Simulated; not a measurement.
## SiSn7: from a guess to a relaxed structure

Computed with an electronic-structure code, DFT PBE, scalar-relativistic, plane waves, PAW. Cutoff 420 eV, Gaussian smearing, Γ-centred meshes. Cell and atoms relax first on a coarse mesh, the cell is then made exact in the group found at 0.06 to 0.08 Å, and last on a converged mesh; the steps can't lower the symmetry of their start. No spin polarisation.

A trial structure of SiSn7 was built thus: species swapped into a database cell of Fe7Co (Im-3m, No. 229), with Sn on the Fe sites and Si on the Co sites. Its size is a rough estimate.

Space group Im-3m (No. 229). a = 7.568 Å, b = 7.568 Å, c = 7.568 Å, α = 90.00°, β = 90.00°, γ = 90.00°
```csv
atom,site,symmetry,x,y,z
Si,2a,m-3m,0.0000,0.0000,0.0000
Sn,6b,4/mm.m,0.5000,0.0000,0.0000
Sn,8c,.-3m,0.2500,0.2500,0.7500
```

Formation energies are uncorrected and refer to the elements' standard structures at the same level. The references include grey tin.

Problem. Which structure results?

Solution. The symmetry stays Im-3m (No. 229). The volume per atom shrinks by 3.6 %, from 27.1 to 26.1 Å³. The shortest distance goes from 3.28 Å (Si–Sn and Sn–Sn) to 3.24 Å (Si–Sn and Sn–Sn). Conventional cell: a = 7.476 Å. Si has 8 Sn at 3.24 Å and 6 Sn at 3.74 Å; around Sn on a site of symmetry 4/mmm lie 8 Sn at 3.24 Å, 2 Si at 3.74 Å and 4 Sn at 3.74 Å; Sn on a site of symmetry -3m has 2 Si at 3.24 Å, 6 Sn at 3.24 Å and 6 Sn at 3.74 Å.

```
CELL_PARAMETERS angstrom
-3.73796 3.73796 3.73796
3.73796 -3.73796 3.73796
3.73796 3.73796 -3.73796
ATOMIC_POSITIONS crystal
Si 0.00000 0.00000 0.00000
Sn 0.00000 0.50000 0.50000
Sn 0.50000 0.50000 0.00000
Sn 0.50000 0.00000 0.50000
Sn 0.00000 0.00000 0.50000
Sn 0.00000 0.50000 0.00000
Sn 0.50000 0.00000 0.00000
Sn 0.50000 0.50000 0.50000
```

Problem. How does it come out in energy, and is it a metal?

Solution. The energy over the elements is +0.21 eV/atom and the gap on the 6×6×6 mesh of the 8-atom cell is 0 eV (a metal).

A positive value: parting into the elements would lower its energy.

The last run used Gaussian smearing of 0.10 eV. A structure relaxed within its symmetry needn't be a true minimum. Another cell of the same search, in P-43m, lies 145 meV/atom lower, so this cell isn't the stable form at this level.

Run times: 3 of the runs behind this (PBE cell relaxation; inputs of 8 atoms) needed 12 s to 2 min of wall time each, on one thread of Intel Xeon Platinum 8259CL (Skylake/Cascade Lake). Launch command: `dft run input.yaml --threads 1 --pin off --max-ram 2560MiB --backend cpu --events-out ev --progress --plain --runs-dir out`. The hosts were shared, so the times are rough. The program was a development build.
